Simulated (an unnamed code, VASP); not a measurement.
# Ga2AsP: VASP beside the unnamed code

File INCAR:

```
ALGO     = Fast           # electronic algorithm
EDIFF    = 1E-6           # SCF threshold, eV
ENCUT    = 520            # plane-wave cutoff, eV
GGA      = PE             # functional
ISIF     = 2              # what is computed and relaxed
ISMEAR   = -1             # smearing method
LASPH    = T              # aspherical terms in the spheres
LCHARG   = T              # write CHGCAR
LELF     = T              # ELF
LREAL    = F              # projectors in reciprocal space
LVHAR    = T            
LWAVE    = F              # write WAVECAR
NBANDS   = 26             # bands
NELM     = 100            # most SCF steps
PREC     = Accurate       # precision mode
SIGMA    = 0.02           # smearing width, eV
```

KPOINTS

```
k-points
0
Gamma
  12 12 4
```

The input POSCAR:

```
Ga2AsP
1.0
    3.8317933565      0.0000000000      0.0000000000
   -1.9158966783      3.3934250831      0.0000000000
    0.0000000000      0.0000000000      6.4588142234
P As Ga
1 1 2
Direct
    0.6641245415      0.3282490830     -0.0006980602
    0.3360834325      0.6721668650      0.4978060958
    0.6668310560      0.3336621119      0.6338693634
    0.3329609700      0.6659219401      0.1190226010
```

Input for the unnamed code:

```yaml
crystal:
  lattice:
    - [3.8317933565, 0.0, 0.0]
    - [-1.9158966783, 3.3934250831, 0.0]
    - [0.0, 0.0, 6.4588142234]
  atoms:
    - { symbol: P, position: [0.6641245415, 0.328249083, -0.0006980602] }
    - { symbol: As, position: [0.3360834325, 0.672166865, 0.4978060958] }
    - { symbol: Ga, position: [0.666831056, 0.3336621119, 0.6338693634] }
    - { symbol: Ga, position: [0.33296097, 0.6659219401, 0.119022601] }
kpoints:
  mp_grid: { grid: [12, 12, 4] }
  band_path:
    path:
      - [0.0, 0.0, 0.0]
      - [0.5, 0.0, 0.0]
      - [0.3333333333, 0.3333333333, 0.0]
      - [0.0, 0.0, 0.5]
      - [0.5, 0.0, 0.5]
      - [0.3333333333, 0.3333333333, 0.5]
    npoints: 1
hamiltonian:
  xc: pbe
scf:
  occupations: { method: fermi_dirac, width: 0.02 }
  n_extra_bands: 5
output:
  forces: true
  stress: true
  eigenvalues: true
```

Change from the starting cell: uniaxial_x strain -2.2%.

Alike in both runs: task single point; functional PBE; k mesh 12 × 12 × 4; occupations fermi-dirac, width 0.02 eV; no spin polarisation.

|  | VASP | unnamed code |
| --- | --- | --- |
| version | VASP 6.6.1 | unnamed code |
| potentials or method | VASP PAW PBE potentials, release 64 (P, As, Ga_d) | plane waves, PAW |
| plane-wave cutoff (eV) | 520 | 420 |
| valence electrons in the cell | 36 | 46 |

```csv
,VASP,unnamed code,unnamed code less VASP
gap on the k mesh at the Fermi level (eV),0.93,0.94,+0.007
pressure (GPa),4.7,4.4,-0.24
largest component of the traceless stress (GPa),1.63,1.63,+0.001
rms of the force components (eV/Å),0.030,0.023,-0.0067
```

Atom by atom the forces differ by 0.007 eV/Å (rms over components). The functional is the same, so the differences come from potentials, cutoffs and numerics. The two sets of potentials don't hold the same shells in valence.

A k mesh can miss the band edges.
